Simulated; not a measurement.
## TaP₂ (CdI2-type structure)

The computed numbers are results of PBE, scalar-relativistic (no spin polarisation) in a plane-wave PAW code at 420 eV, 12×12×8 k-mesh, Gaussian smearing of 0.05 eV. The datasets are the program's generated set soft_2.

Space group P-3m1 (No. 164). a = 3.181 Å, b = 3.181 Å, c = 5.432 Å, α = 90.00°, β = 90.00°, γ = 120.00°
```csv
atom,site,symmetry,x,y,z
Ta,1a,-3m.,0.0000,0.0000,0.0000
P,2d,3m.,0.3333,0.6667,0.3225
```

The structure was built from a prototype; whether the compound forms in it isn't claimed.

The cell above was scaled in volume, and shape and atoms were relaxed at each volume within its symmetry. Energies are counted from the cell above.

| V (Å³/atom) | ΔE (meV/atom) | P (GPa) |
| --- | --- | --- |
| 15.00 | 13.9 | 5.7 |
| 15.23 | 6.8 | 3.9 |
| 15.55 | ? | ? |
| 15.87 | 0.0 | 0.0 |
| 16.19 | 1.1 | -1.1 |
| 16.50 | 4.2 | -2.0 |
| 16.98 | 12.3 | -3.4 |
| 17.46 | 23.9 | -4.4 |

Problem. Fill in the withheld row.

Solution. ΔE (meV/atom): 1.3, P (GPa): 1.7.

Problem. Can a bulk modulus be trusted from these points?

Solution. No. A third-order Birch–Murnaghan fit leaves a scatter of 0.23 meV/atom or an implausible B0′ (9.7): the points don't lie on one smooth branch, as happens when the electronic, magnetic or structural state changes along the curve, or when mesh and smearing noise in a metal outweighs the curvature.

Spin–orbit coupling, which matters for such heavy elements, is left out. The cell is a metal with an odd number of electrons, and spin polarisation wasn't tried.

Wall time of the runs with 3 atoms in the input, where recorded: PBE fixed-volume relaxation (7 runs), 13 to 19 s each; PBE single point, 24 s. They ran on 2 threads of Arm Neoverse V1. Launch command: `dft run input.yaml --threads 2 --pin off --max-ram 2662MiB --backend cpu --events-out ev --progress --plain --runs-dir out`. Each time covers all that its run computed. The hosts were shared, and the program was a development build.
